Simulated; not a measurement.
Consider a crystal of Be2Se3 in space group I4/mmm (No. 139), with Be on 4e; Se on 4d and 2a.

Method: DFT PBE, scalar-relativistic, plane waves, PAW. Cutoff 420 eV, Γ-centred mesh, Gaussian smearing, no spin polarisation.

The zero of energy is the elements' standard structures at the same level; no fitted shifts are applied.

Question: Which cell and coordinates does it relax to?

Answer:

Space group I4/mmm (No. 139). a = 4.242 Å, b = 4.242 Å, c = 12.953 Å, α = 90.00°, β = 90.00°, γ = 90.00°
```
atom  site  symmetry       x       y       z
  Be    4e       4mm  0.0000  0.0000  0.1599
  Se    4d      -4m2  0.0000  0.5000  0.2500
  Se    2a     4/mmm  0.0000  0.0000  0.0000
```

Around Be lie 1 Se at 2.07 Å and 4 Se at 2.42 Å; Se on a site of symmetry -4m2 has 4 Be at 2.42 Å and 4 Se at 3.00 Å; Se on a site of symmetry 4/mmm is surrounded by 2 Be at 2.07 Å. Another local minimum with the same sites may exist.

Question: Where does its energy lie, and is it a metal?

Answer: The energy over the elements is −0.07 eV/atom and the gap on the 12×12×12 mesh of the 5-atom cell is 0 eV (a metal).

The last run used Gaussian smearing of 0.10 eV. The cell is a metal run without spin; a magnetic state may lie lower. The reference form of Se is held partly by dispersion forces, which this level lacks. A structure relaxed within its symmetry needn't be a true minimum. Another cell of Be2Se3 relaxed alike, in P-62m, lies 199 meV/atom lower, so this cell isn't the stable form at this level.

Wall times with 5 atoms in the input, where recorded: PBE single point, 5.2 s; PBE cell relaxation (4 runs), 33 s to 4.5 min each. They ran on one thread of AMD EPYC (Zen 3). Launch command: `dft run input.yaml --threads 1 --pin off --max-ram 2560MiB --backend cpu --events-out ev --progress --plain --runs-dir out`. This isn't a like-for-like benchmark. The hosts were shared with other jobs. The program was a development build.
